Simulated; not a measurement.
# CaS: a single-point run

Wanted: a converged single-point run for CaS, and a check of what comes out. The structure is shown as the input types it.

Program: an electronic-structure code. Level of theory: density functional or hybrid calculation with the settings of its input, plane waves (as first typed). These are calculated values, not measurements.

5 further runs of the same task are left out: 1 for a known fault of the program, 4 that didn't finish.

### 1 The system as given

It takes space group Fm-3m (No. 225, cubic). Conventional cell: a = 5.696 Å, b = 5.696 Å, c = 5.696 Å, α = 90.00°, β = 90.00°, γ = 90.00°. Ca (site symmetry m-3m) has 6 S at 2.85 Å as nearest neighbours. S (site symmetry m-3m) has 6 Ca at 2.85 Å as nearest neighbours.

Structure file:

```cif
data_structure
_symmetry_space_group_name_H-M 'P 1'
_symmetry_Int_Tables_number 1
_cell_length_a 4.0276
_cell_length_b 4.0276
_cell_length_c 4.0276
_cell_angle_alpha 60.000
_cell_angle_beta 60.000
_cell_angle_gamma 60.000
_cell_volume 46.20
loop_
_atom_site_label
_atom_site_type_symbol
_atom_site_fract_x
_atom_site_fract_y
_atom_site_fract_z
_atom_site_occupancy
Ca1 Ca 0.00000 0.00000 0.00000 1
S1 S 0.50000 0.50000 0.50000 1
```

### 2 The calculation

Contents of input.yaml:

```yaml
crystal:
  lattice:
    - [0.0, 2.8479451031, 2.8479451031]
    - [2.8479451031, 0.0, 2.8479451031]
    - [2.8479451031, 2.8479451031, 0.0]
  atoms:
    - { symbol: Ca, position: [0.0, 0.0, 0.0] }
    - { symbol: S, position: [0.5, 0.5, 0.5] }
kpoints:
  mp_grid: { grid: [6, 6, 6] }
hamiltonian:
  xc: r2scan
scf:
  occupations: { method: fixed }
  n_extra_bands: 4
  max_iter: 75
output:
  forces: true
  stress: true
  eigenvalues: true
basis:
  ecutwfc: 120
```

On the command line:

```console
$ dft run input.yaml --threads 4 --pin off --max-ram 3686MiB --backend cpu --events-out ev --progress --plain --runs-dir out
```

What happens when this is run?

The program finished normally, with warnings (cutoff below recommended). Its log warns: «basis.ecutwfc = 120 eV is below the records' recommended 500 eV ...»

The suspect setting: basis.ecutwfc is 120. The basis cutoff is far too low: the plane waves can't represent the orbitals near the cores. The potentials' recommended cutoff is 500 eV.

Run again and compare: delete basis.ecutwfc (the default then holds).

Run times: of two timed runs behind this (inputs of 2 atoms), the shorter took 0.62 s of wall time and the longer 1.5 s, on 4 threads (processor not recorded). Of these: r2SCAN single point, 1.5 s. The program was a development build.
